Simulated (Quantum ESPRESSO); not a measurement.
## TiMo: equation of state with LDA

The system is TiMo.

```
Ti Mo
1.0
     3.16491    0.00000    0.00000
     0.00000    3.16491    0.00000
     0.00000    0.00000    3.16491
Ti Mo
1 1
Direct
  0.50000 0.50000 0.50000
  0.00000 0.00000 0.00000
```

The cell was built by a generator and needn't be a form met in nature.

```json
{
 "Program": "Quantum ESPRESSO 7.5",
 "Task": "equation of state",
 "Functional": "LDA",
 "Potentials or basis": "PseudoDojo 0.4.1 SR LDA standard",
 "Cutoff": "1143 eV",
 "Density cutoff": "4572 eV",
 "k mesh": "8 × 8 × 8",
 "Occupations": "fermi-dirac, width 0.05 eV",
 "Spin": "no spin polarisation",
 "Form of the LDA correlation": "PW92",
 "Mixing beta": "0.5",
 "Most SCF iterations": "120",
 "SCF threshold": "4e-10 Ry"
}
```

| Quantity | Value |
| --- | --- |
| Equilibrium volume | 14.87 Å³/atom (rough: see the caveat) |
| Bulk modulus | 198 GPa (rough) |

Energy against volume, from the lowest point:
```
volume (Å³/atom)  energy (meV/atom)
          14.900               0.00
          15.217               4.72
          15.534              16.90
          15.851              35.80
          16.168              60.76
          16.485              91.18
          16.802             126.52
```

All runs of the series together: 3.6 min on 1 thread of Arm Neoverse V1, with other jobs on the host.

Caveat: the minimum lies near or beyond the end of the volumes run.
